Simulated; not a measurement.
# Band topology of YSb with spin–orbit coupling, calculated with an electronic-structure code

Space group Fm-3m (No. 225), 2 atoms in the cell of the first input below: a = 4.377 Å, b = 4.377 Å, c = 4.377 Å, α = 60.00°, β = 60.00°, γ = 60.00°.

The cell was built from a prototype of a structure type listed for this compound, at its measured volume, taken without relaxation (pressure 0.4 GPa with this functional, without spin–orbit coupling). Functional: PBE.

Input:

```yaml
crystal:
  lattice:
    - [0.0, 3.0950006133, 3.0950006133]
    - [3.0950006133, 0.0, 3.0950006133]
    - [3.0950006133, 3.0950006133, 0.0]
  atoms:
    - { symbol: "Y", position: [0.5, 0.5, 0.5] }
    - { symbol: Sb, position: [0.0, 0.0, 0.0] }
basis:
  ecutwfc: 420
  ecutrho_ratio: 4
kpoints:
  mp_grid: { grid: [6, 6, 6] }
hamiltonian:
  xc: pbe
scf:
  occupations: { method: gaussian, width: 0.05 }
output:
  forces: true
  stress: true
  eigenvalues: true
  populations: true
  topological_invariants: true
magnetization:
  noncollinear: true
  spin_orbit: true
```

```bash
dft run input.yaml --threads 4 --pin off --max-ram 9216MiB --backend cpu --events-out ev --progress --plain --runs-dir out
```

Time: 34 s on 4 threads of Intel(R) Xeon(R) Processor @ 2.70GHz (shared host), peak memory 0.89 GiB.

Without spin–orbit coupling the gap on a 10×10×10 mesh is 0.00 eV (the bands touch or overlap there). With it, in a separate run (self-consistent on 8×8×8, bands on 14×14×14), the bands overlap in energy by 1.42 eV (an overlap on a mesh is a lower bound, as the extrema may lie between its points). The indices are those of the lowest 26 bands, and their direct separation from the next band is open.

Odd-parity bands among them at the eight time-reversal-invariant momenta (inversion centre at 0.000 0.000 0.000):

```json
{"k": "0.0 0.0 0.0", "odd bands": "12"}
{"k": "0.0 0.0 0.5", "odd bands": "8"}
{"k": "0.0 0.5 0.0", "odd bands": "8"}
{"k": "0.0 0.5 0.5", "odd bands": "12"}
{"k": "0.5 0.0 0.0", "odd bands": "8"}
{"k": "0.5 0.0 0.5", "odd bands": "12"}
{"k": "0.5 0.5 0.0", "odd bands": "12"}
{"k": "0.5 0.5 0.5", "odd bands": "8"}
```

Problem. What are the Z2 indices by the rule of Fu and Kane?

Solution. Each Kramers pair counts once, so δ = (−1)^(odd bands / 2): +, +, +, +, +, +, +, +. The product of all eight gives ν0, the products over the planes k_i = 1/2 the weak indices: (0;000). The Wilson-loop planes give (0;000).

Problem. The cell is scaled in volume by 0.96 and 1.05 with the atoms carried along. Do the indices change?

Solution. Yes.

```csv
volume ratio,pressure with spin–orbit coupling (GPa),smallest direct separation sampled (eV),at k,separation,Z2
0.96,3.0,0.003,0.00 0.47 0.47,open,(1;000)
1.00,0.3,0.103,0.00 -0.50 -0.50,open,(0;000)
1.05,-2.3,0.184,0.00 0.00 0.00,open,(0;000)
```

Caveats: Z2 indices don't see topology that rests on crystal symmetry, and an even number of inversions cancels; bands overlap in energy, so the bands counted are not the filled states; in rare-earth pnictides semilocal functionals overlap the metal's d and the anion's p bands too much, and better ones often undo the inversion; the direct separation is only 0.003 eV at k = (0.00, 0.47, 0.47) and volume ratio 0.96, so the functional's gap error may put the bands on the wrong side of an inversion; the k-mesh was not tested.

At its measured volume YSb comes out as a topologically trivial semimetal: the bands overlap by 1.42 eV, yet the direct separation stays open, as expected for Sb 5p hole pockets at Γ and Y 4d electron pockets at X. Compression broadens both sets of bands and probably pushes the d-derived state at X below the p-derived one of opposite parity. Because the fcc zone has three equivalent X points, such an exchange flips the strong index, while each weak-index plane contains two of them and stays even, which matches (1;000).

The sampled minima don't trace a single gap, since the smallest separation moves from X to Γ on expansion. The change of index therefore suggests that YSb lies close to a p–d inversion, but doesn't establish a transition pressure for the real material. Even in the inverted case, surface states could be hidden among the overlapping bulk bands, and the large magnetoresistance known for this compound needs no nontrivial index, as near-compensation of mobile electrons and holes can produce it.
